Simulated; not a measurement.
**BeI2: a single-point run**

The task is a single-point run on BeI2. The structure is shown as the input types it. The cell is built on a prototype (fluorite) and needn't be the phase found in nature.

Method: density functional or hybrid calculation with the settings of its input, plane waves.

3 further runs of the same task are left out: 3 that didn't finish.

## 1. The system as given

Symmetry: Fm-3m, No. 225, cubic system. Conventional cell: a = 7.207 Å, b = 7.207 Å, c = 7.207 Å, α = 90.00°, β = 90.00°, γ = 90.00°. Be (site symmetry m-3m) has 8 I at 3.12 Å as nearest neighbours. Around I (site symmetry -43m) lie 4 Be at 3.12 Å.

As a file:

```cif
data_structure
_symmetry_space_group_name_H-M 'Fm-3m'
_symmetry_Int_Tables_number 225
_cell_length_a 7.2071
_cell_length_b 7.2071
_cell_length_c 7.2071
_cell_angle_alpha 90.000
_cell_angle_beta 90.000
_cell_angle_gamma 90.000
_cell_volume 374.35
loop_
_atom_site_label
_atom_site_type_symbol
_atom_site_symmetry_multiplicity
_atom_site_Wyckoff_symbol
_atom_site_fract_x
_atom_site_fract_y
_atom_site_fract_z
_atom_site_occupancy
Be1 Be 4 a 0.00000 0.00000 0.00000 1
I1 I 8 c 0.25000 0.75000 0.75000 1
```

## 2. The calculation

Contents of input.yaml:

```yaml
crystal:
  lattice:
    - [0.0, 3.6035510872, 3.6035510872]
    - [3.6035510872, 0.0, 3.6035510872]
    - [3.6035510872, 3.6035510872, 0.0]
  atoms:
    - { symbol: Be, position: [0.0, 0.0, 0.0] }
    - { symbol: I, position: [0.25, 0.25, 0.25] }
    - { symbol: I, position: [0.75, 0.75, 0.75] }
kpoints:
  mp_grid: { grid: [4, 4, 4] }
hamiltonian:
  xc: pbe
scf:
  occupations: { method: cold, width: 1.5 }
  n_extra_bands: 4
output:
  forces: true
  stress: true
  eigenvalues: true
```

Started as:

```console
> dft run input.yaml --threads 4 --pin off --max-ram 3686MiB --backend cpu --events-out ev --progress --plain --runs-dir out
```

What happens when this is run?

This run ends as converged. Convergence says nothing about whether the input makes sense.

Look at the input: scf.occupations.width is 1.5. A smearing this wide moves electrons out of filled levels into empty ones.

Run again and compare: set scf.occupations.width to 0.2.

Of two timed runs behind this (inputs of 3 atoms), the shorter took 0.6 s of wall time and the longer 0.66 s, on 4 threads (processor not recorded). The program was a development build.
